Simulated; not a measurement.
# Formation energy of AuCu3-type YbZn3

Computed with an electronic-structure code (plane waves, PAW, 420 eV cutoff): PBE, scalar-relativistic, no spin polarisation, 8×8×8 k-mesh, Gaussian smearing of 0.05 eV. The datasets are the program's generated set soft_2.

The cell came from substitution into a structure type; no database entry of this phase was matched, which doesn't show that none exists.

Symmetry: Pm-3m, No. 221, cubic system. Conventional cell: a = 4.281 Å, b = 4.281 Å, c = 4.281 Å, α = 90.00°, β = 90.00°, γ = 90.00°. Around Yb (site symmetry m-3m) lie 12 Zn at 3.03 Å. Zn (site symmetry 4/mmm) has 4 Yb at 3.03 Å and 8 Zn at 3.03 Å as nearest neighbours. (Shells end 15 % past the nearest neighbour.)

The elements were computed in their standard states with the same datasets, cutoff and functional. Absolute energies hang on the potentials; compare differences alone.

Energy of the relaxed cell (4 atoms, smearing extrapolated to zero): -23752.701 eV. Elements, in eV/atom: Yb -13795.026, Zn -3319.033.

Question: What is the formation energy?

Answer: [-23752.701 − (1 × -13795.026 + 3 × -3319.033)] / 4 = -0.14 eV/atom, or -14 kJ per mole of atoms.

The value is for 0 K, without zero-point energy. A negative value shows stability against the elements alone, not against other compounds or structures.

Without a U the 4f levels of Yb lie too near the Fermi level, so their share of the states there, and what hangs on it, is overstated. For elements this heavy, spin–orbit coupling would shift levels and gaps; it isn't included here. Spin polarisation wasn't allowed in this run, so with an open shell this may not be the ground state.

Cost: the PBE single point behind this (4 atoms in its input) took 22 s on 2 threads of Arm Neoverse V2, with a peak memory of 0.48 GiB. Launch command: `dft run input.yaml --threads 2 --pin off --max-ram 2662MiB --backend cpu --events-out ev --progress --plain --runs-dir out`. The host was shared, and the program was a development build.
